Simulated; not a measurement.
## Calculated with an electronic-structure code: V₂Cl₂O, relaxation

input.yaml:

```yaml
crystal:
  lattice:
    - [3.568978, 0.003334, -0.011878]
    - [0.002985, 3.200172, -0.00301]
    - [-0.02651, -0.007504, 8.011173]
  atoms:
    - { symbol: V, position: [0.246344, 0.261057, 0.100407] }
    - { symbol: V, position: [0.740008, 0.752111, 0.902895] }
    - { symbol: O, position: [0.743156, 0.246817, 0.038509] }
    - { symbol: Cl, position: [0.234064, 0.748462, 0.332731] }
    - { symbol: Cl, position: [0.73807, 0.2449, 0.665737] }
kpoints:
  mp_grid: { grid: [5, 6, 3], shift: [0.5, 0.0, 0.0] }
magnetization:
  spin_polarized: true
scf:
  occupations: { method: methfessel_paxton, width: 0.0775 }
  lower_state_search: "off"
hamiltonian:
  pseudopotentials: { kind: paw }
  xc: pbe
  hubbard:
    projectors: all-electron-ortho-atomic
    sites: [{ species: V, l: d, u: 7.77, j: 0.44 }]
basis:
  ecutwfc: 420
  fft_grid_basis: typed
relax:
  max_steps: 40
  f_tol: 0.03
output:
  forces: true
  stress: true
  eigenvalues: true
  bader: false
  populations: true
  elf: true
  write_potential: true
  volumetric_format: npy
  dos:
    e_range: [-12, 8]
    de: 0.05
    projected: { site_lists: { Cl: [Cl], O: [O], V: [V] } }
checkpoint:
  read: saved_state
```

The command:

```bash
dft run input.yaml --threads 2 --pin off --max-ram 4096MiB --backend cpu --events-out ev --progress --plain --runs-dir out
```

Origin of the cell: a cell with a point defect, so it need not be a known compound.

The saved state is a converged single point of the same cell. Its moments changed on the way.

Output (shortened):

```
Warning: output.stress: scf.convergence.dr2_threshold = 1e-7 eV (the SCF's general default) is looser than the 5e-10 eV advised for a printed stress (1e-10 eV for each atom of the cell: 5). W […]
V: projections on atomic orbitals take those of the free atom [Ne] 3s2 3p6 3d3 4s2, of charge +0.00 (hamiltonian.pseudopotentials.projection_atoms); the dataset's partial waves leave at most […]
O: projections on atomic orbitals take those of the free atom [He] 2s2 2p4, of charge +0.00 (hamiltonian.pseudopotentials.projection_atoms); the dataset's partial waves leave at most 1.9e-8 o […]
Cl: projections on atomic orbitals take those of the free atom [Ne] 3s2 3p5, of charge +0.00 (hamiltonian.pseudopotentials.projection_atoms); the dataset's partial waves leave at most 2.1e-7 […]
band count auto-derived: 31 (N_el = 46.0; filled up to band 23; 28 by the electrons, moments and atoms)
Pseudopotentials: kind: paw
Pseudopotential: V, paw, valence charge 13, recommended cutoff 420 eV (normal), V.paw
Pseudopotential: O, paw, valence charge 6, recommended cutoff 420 eV (normal), O.paw
Pseudopotential: Cl, paw, valence charge 7, recommended cutoff 420 eV (normal), Cl.paw
Functional definition: PBE
  exchange = pbe_x(kappa = kappa, mu = beta*pi^2/3)
[… 14 lines left out …]
Initial density: read from a saved state, or passed on in memory by an earlier SCF of this step, an earlier step, the calling program or the single point that the run made first
Functional: x = pbe(κ = 0.804, μ = 0.219515), c = pbe(β = 0.066725)
SCF iter   1: F=—  HF=-8546.277926 eV  Δρ=6.54e-3  dr2=6.18e-3  dr2_m=1.60e-2  M=0.000 μB ∫|m|=5.580 μB
SCF iter   2: F=—  HF=-8546.387858 eV  S|Δr|=    0.00e0  Δρ=4.62e-3  dr2=2.74e-3  dr2_m=7.87e-3  M=0.000 μB ∫|m|=5.581 μB
SCF iter   3: F=—  HF=-8546.582382 eV  S|Δr|=    0.00e0  Δρ=2.68e-4  dr2=1.58e-4  dr2_m=1.27e-5  M=0.000 μB ∫|m|=5.582 μB
SCF iter   4: F=—  HF=-8546.583092 eV  S|Δr|=    0.00e0  Δρ=8.79e-5  dr2=1.67e-5  dr2_m=1.55e-6  M=0.000 μB ∫|m|=5.581 μB
SCF iter   5: F=—  HF=-8546.583193 eV  S|Δr|=    0.00e0  Δρ=3.34e-5  dr2=3.67e-6  dr2_m=2.20e-7  M=0.000 μB ∫|m|=5.582 μB
SCF iter   6: F=—  HF=-8546.583202 eV  S|Δr|=    0.00e0  Δρ=1.97e-5  dr2=8.50e-7  dr2_m=8.84e-8  M=0.000 μB ∫|m|=5.582 μB
[… 33 lines left out …]
SCF iter  40: F=—  HF=-8546.583398 eV  S|Δr|=    0.00e0  Δρ=7.38e-6  dr2=1.63e-8  dr2_m=1.23e-8  M=0.000 μB ∫|m|=5.580 μB
SCF iter  41: F=—  HF=-8546.583401 eV  S|Δr|=    0.00e0  Δρ=7.12e-6  dr2=1.56e-8  dr2_m=1.13e-8  M=0.000 μB ∫|m|=5.580 μB
SCF iter  42: F=—  HF=-8546.583404 eV  S|Δr|=    0.00e0  Δρ=6.78e-6  dr2=1.40e-8  dr2_m=9.88e-9  M=0.000 μB ∫|m|=5.580 μB
SCF iter  43: F=—  HF=-8546.583407 eV  S|Δr|=    0.00e0  Δρ=6.50e-6  dr2=1.14e-8  dr2_m=8.91e-9  M=0.000 μB ∫|m|=5.580 μB
SCF iter  44: F=—  HF=-8546.583411 eV  S|Δr|=    0.00e0  Δρ=6.26e-6  dr2=1.01e-8  dr2_m=8.32e-9  M=0.000 μB ∫|m|=5.580 μB
SCF iter  45: F=-8546.583414 eV  HF=-8546.583414 eV  S|Δr|=    0.00e0  Δρ=5.99e-6  dr2=1.05e-8  dr2_m=7.72e-9  M=0.000 μB ∫|m|=5.580 μB
relax step   1: F+E_penalty+E_count = -8546.583414 eV  Δ(F+E_penalty+E_count) = +0.000e0 eV  max|allowed force component| = 4.914e0 eV/Å  Δτ_max = 0.0000 Å  (45 SCF iters, accepted)
relax step   2: F+E_penalty+E_count = -8547.822642 eV  Δ(F+E_penalty+E_count) = -1.239e0 eV  max|allowed force component| = 2.279e0 eV/Å  Δτ_max = 0.1956 Å  (25 SCF iters, dr2 threshold 1.00e-4 eV, accepted)
relax step   3: F+E_penalty+E_count = -8548.329848 eV  Δ(F+E_penalty+E_count) = -5.072e-1 eV  max|allowed force component| = 3.741e-1 eV/Å  Δτ_max = 0.1984 Å  (18 SCF iters, dr2 threshold 1.00e-4 eV, accepted)
relax step   4: F+E_penalty+E_count = -8548.369742 eV  Δ(F+E_penalty+E_count) = -3.989e-2 eV  max|allowed force component| = 2.289e-1 eV/Å  Δτ_max = 0.1267 Å  (16 SCF iters, dr2 threshold 8.75e-6 eV, accepted)
relax step   5: F+E_penalty+E_count = -8548.392890 eV  Δ(F+E_penalty+E_count) = -2.315e-2 eV  max|allowed force component| = 2.247e-1 eV/Å  Δτ_max = 0.0475 Å  (21 SCF iters, dr2 threshold 3.28e-6 eV, accepted)
relax step   6: F+E_penalty+E_count = -8548.496757 eV  Δ(F+E_penalty+E_count) = -1.039e-1 eV  max|allowed force component| = 5.189e-1 eV/Å  Δτ_max = 0.1951 Å  (17 SCF iters, dr2 threshold 1.89e-5 eV, accepted)
relax step   7: F+E_penalty+E_count = -8548.698697 eV  Δ(F+E_penalty+E_count) = -2.019e-1 eV  max|allowed force component| = 5.243e-1 eV/Å  Δτ_max = 0.1951 Å  (17 SCF iters, dr2 threshold 1.00e-4 eV, accepted)
relax step   8: F+E_penalty+E_count = -8548.957408 eV  Δ(F+E_penalty+E_count) = -2.587e-1 eV  max|allowed force component| = 4.875e-1 eV/Å  Δτ_max = 0.1953 Å  (15 SCF iters, dr2 threshold 1.00e-4 eV, accepted)
relax step   9: F+E_penalty+E_count = -8549.191808 eV  Δ(F+E_penalty+E_count) = -2.344e-1 eV  max|allowed force component| = 4.459e-1 eV/Å  Δτ_max = 0.1983 Å  (12 SCF iters, dr2 threshold 1.00e-4 eV, accepted)
relax step  10: F+E_penalty+E_count = -8549.345261 eV  Δ(F+E_penalty+E_count) = -1.535e-1 eV  max|allowed force component| = 4.910e-1 eV/Å  Δτ_max = 0.2000 Å  (13 SCF iters, dr2 threshold 1.00e-4 eV, accepted)
relax step  11: F+E_penalty+E_count = -8549.468603 eV  Δ(F+E_penalty+E_count) = -1.233e-1 eV  max|allowed force component| = 3.126e-1 eV/Å  Δτ_max = 0.1931 Å  (14 SCF iters, dr2 threshold 1.00e-4 eV, accepted)
relax step  12: F+E_penalty+E_count = -8549.522523 eV  Δ(F+E_penalty+E_count) = -5.392e-2 eV  max|allowed force component| = 1.740e-1 eV/Å  Δτ_max = 0.2000 Å  (13 SCF iters, dr2 threshold 3.96e-5 eV, accepted)
relax step  13: F+E_penalty+E_count = -8549.526101 eV  Δ(F+E_penalty+E_count) = -3.578e-3 eV  max|allowed force component| = 9.824e-2 eV/Å  Δτ_max = 0.0590 Å  (8 SCF iters, dr2 threshold 9.38e-6 eV, accepted)
relax step  14: F+E_penalty+E_count = -8549.525118 eV  Δ(F+E_penalty+E_count) = +9.831e-4 eV  max|allowed force component| = 1.458e-1 eV/Å  Δτ_max = 0.0419 Å  (8 SCF iters, dr2 threshold 2.99e-6 eV, rejected (line search))
relax step  15: F+E_penalty+E_count = -8549.527714 eV  Δ(F+E_penalty+E_count) = -1.613e-3 eV  max|allowed force component| = 1.468e-2 eV/Å  Δτ_max = 0.0197 Å  (14 SCF iters, accepted)
SCF 15 converged in 14 iterations: F = -8549.527714 eV  dr2 = 1.85e-8
SCF converged after 14 iterations
Stability not checked: this state was not tested for a lower state beside it, because cold or Methfessel-Paxton smearing, or corrected tetrahedra, fill the levels in a way that the test cannot read (fill_not_monotonic; […]
Magnetization: 0.0000 μB (23.0000 up, 23.0000 down)
Absolute magnetization: 6.0416 μB (∫|ρ↑−ρ↓|, with the PAW one-centre terms)
Spin contamination: 3.0035 ħ² per cell (⟨S²⟩ above its minimum at these occupations)
Per-site moments (μB) at R_I (Å): [(2.305739, 0.895815), (-2.251586, 0.867941), (-0.009379, 0.867941), (-1.420e-6, 1.059489), (-0.005994, 1.062398)]
Free energy (F): -8549.527714 eV
Harris-Foulkes:  -8549.527714 eV  (|F-HF|=8.74e-8)
Internal energy: -8549.527714 eV  (E = F + TS)
E sigma→0 (E₀):  -8549.527714 eV
Fermi energy:    7.842922 eV
--- Per-component energies (eV) ---
  E_band       = -544.430417
  E_kinetic    = 1161.683412
  E_local      = -4214.410742  (includes V_loc(G=0)·N_el)
  E_nonlocal   = 27.981358
  E_hartree    = 1798.091598
  E_xc         = -544.012871
  E_vxc        = -662.029951  (∫ρ·V_xc dr)
  E_hubbard    = 2.614574  (on-site DFT+U / exact-exchange correction)
  E_vhub       = -19.486838  (the Hubbard potential's part of the band-sum identity)
  E_paw        = -3709.629280  (= ΣΔE_a)
  E_vpaw       = -434.357949  (= ΣTr[D̂ρ^β])
  E_aug_tail   = 0.003158  (compensation charges beyond the density's cutoff)
  E_ewald      = -3071.848922
  E_smearing   = 0.000000  (= −TS)
  Σ components = -8549.527714   (vs F -8549.527714, Δ=0.00e0)
--- DFT+U+J on-site energies (Liechtenstein; fll double counting; per corrected site; eV) ---
  site 0 (l=d): U=7.7700  J=0.4400  Tr N=3.3527  E_int=30.473530  E_dc=29.212616  E_U=1.260914
  site 1 (l=d): U=7.7700  J=0.4400  Tr N=3.3911  E_int=31.404510  E_dc=30.050850  E_U=1.353660
--- Forces (eV/Å), atoms counted from 1 ---
  atom   1  V      0.014697    -0.000209    -0.000753
  atom   2  V     -0.006191    -0.000132     0.008688
  atom   3  O     -0.013281    -0.009467    -0.004630
  atom   4  Cl     0.000978    -0.001357     0.005149
  atom   5  Cl     0.003874     0.011138    -0.008413
  max |Σ_I F_I| component: 7.68e-5 eV/Å
--- Stress (GPa, compression-positive) ---
       -3.798669       0.313064       1.151451
        0.313171       9.980797       0.569228
        1.151297       0.569151       3.378684
  P = ⅓ Tr σ = 3.1869 GPa (31.869 kbar)
Occupation matrices written to <dir>
--- Relaxed structure (15 steps of the walk, 14 accepted, 0 SCFs on fresh bases) ---
  F+E_penalty+E_count = -8549.527714 eV   max|allowed force component| = 1.468e-2 eV/Å
  atoms:
    - { symbol: V, position: [0.423362, 0.260165, 0.169743] }
    - { symbol: V, position: [0.928357, 0.767285, 0.839498] }
    - { symbol: O, position: [0.915063, 0.271742, 0.011592] }
    - { symbol: Cl, position: [0.007637, 0.760658, 0.338171] }
    - { symbol: Cl, position: [0.427222, 0.193497, 0.681275] }
--- Löwdin populations: 5 sites ---
  site symbol       q [e]    m [muB]
     0      V     11.8210     2.9756
     1      V     11.8425    -2.9571
     2      O      7.0537    -0.0106
     3     Cl      7.5137     0.0001
     4     Cl      7.5185    -0.0049
  spilling = 0.005448 (of n_electrons = 46.000000)
```

The starting structure.

Space group P1 (No. 1); the run's cell has a = 3.569 Å, b = 3.200 Å, c = 8.011 Å, α = 90.11°, β = 90.38°, γ = 89.89°. Shortest distances: O–V 1.84 Å, Cl–V 2.43 Å, V–V 2.85 Å, Cl–O 2.99 Å, O–O 3.20 Å, Cl–Cl 3.20 Å.

The relaxed structure.

Space group P1 (No. 1); the run's cell has a = 3.569 Å, b = 3.200 Å, c = 8.011 Å, α = 90.11°, β = 90.38°, γ = 89.89°. Shortest distances: O–V 2.10 Å, Cl–V 2.57 Å, Cl–O 3.06 Å, V–V 3.20 Å, Cl–Cl 3.20 Å, O–O 3.20 Å.

| Item | Value |
| --- | --- |
| Free energy lowered by | 588.9 meV/atom |
| Final pressure | 3.19 GPa |
| Relaxation steps listed | 15 |
| Site moments at the end (small spheres, which read low) | V1 +2.3, V2 -2.3 μB |
| Total moment | 0.00 μB |

Caveats: the SCF threshold is looser than advised for a stress; the magnetic state was chosen at the start cell and may not be the lowest after relaxing.

Time: 360 s of wall time on 2 CPU thread(s) of a shared host, from a saved density.
